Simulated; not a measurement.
# Property card for MoF4

These are results of DFT PBE, scalar-relativistic, plane waves, PAW, not measurements.

Cutoff 420 eV; k points 6×6×6 on the computed 5-atom cell (Γ-centred); Gaussian smearing, width 0.02 eV; collinear spin from starting moments 1.0 0.0 0.0 0.0 0.0 μB.

The structure is relaxed at this level of theory with its symmetry kept, and needn't be the ground state of this composition.

Space group P-43m (No. 215). a = 4.649 Å, b = 4.649 Å, c = 4.649 Å, α = 90.00°, β = 90.00°, γ = 90.00°
```tsv
atom	site	symmetry	x	y	z
Mo	1a	-43m	0.0000	0.0000	0.0000
F	4e	.3m	0.2320	0.2320	0.2320
```

```json
{
  "Space group": "P-43m (No. 215)",
  "Volume per atom": "20.10 Å³",
  "Formation energy from the elements' standard states (uncorrected)": "-2.163 eV/atom",
  "Kohn–Sham band gap": "1.65 eV, direct at X",
  "Orbital (Löwdin) character of the top 1 eV of the valence band": "Mo 4d 68 %, F 2p 29 %",
  "Orbital (Löwdin) character of the lowest 1 eV of the conduction band": "Mo 4d 71 %, F 2p 23 %",
  "Electron masses at the edge by direction of the standard setting (m_e; one valley, along these axes only; no spin-orbit coupling)": "x: 11; y: 11; z: 12",
  "Hole masses at the edge by direction of the standard setting (m_e; one valley, along these axes only; no spin-orbit coupling)": "x: 23; y: 23; z: 10",
  "Bader charge by site (e)": "Mo (1 in the cell) 2.36, F (4 in the cell) -0.59",
  "Total moment": "2.00 μB per cell",
  "Moment by site (μB)": "Mo1 0.95, F2 0.07, F3 0.07, F4 0.07, F5 0.07"
}
```

The cell holds layers, chains or molecules and no dispersion correction was added, so their binding is poorly described.

Only this magnetic start was tried.

The cell was found from a structure generator's guess, not taken from experiment. Kohn–Sham gaps at this level usually fall short of measured ones. Löwdin shares on free-atom orbitals overweight diffuse shells in the empty bands.

Run times: of two of the runs behind this (inputs of 5 atoms), the shorter needed 11 s of wall time and the longer 48 s, on one thread of Intel Xeon 6975P-C (Granite Rapids). For example: PBE cell relaxation, 11 s. Launch command: `dft run input.yaml --threads 1 --pin off --max-ram 2048MiB --backend cpu --events-out ev --progress --plain --runs-dir out`. The hosts were shared, so the times are rough. The program was a development build.
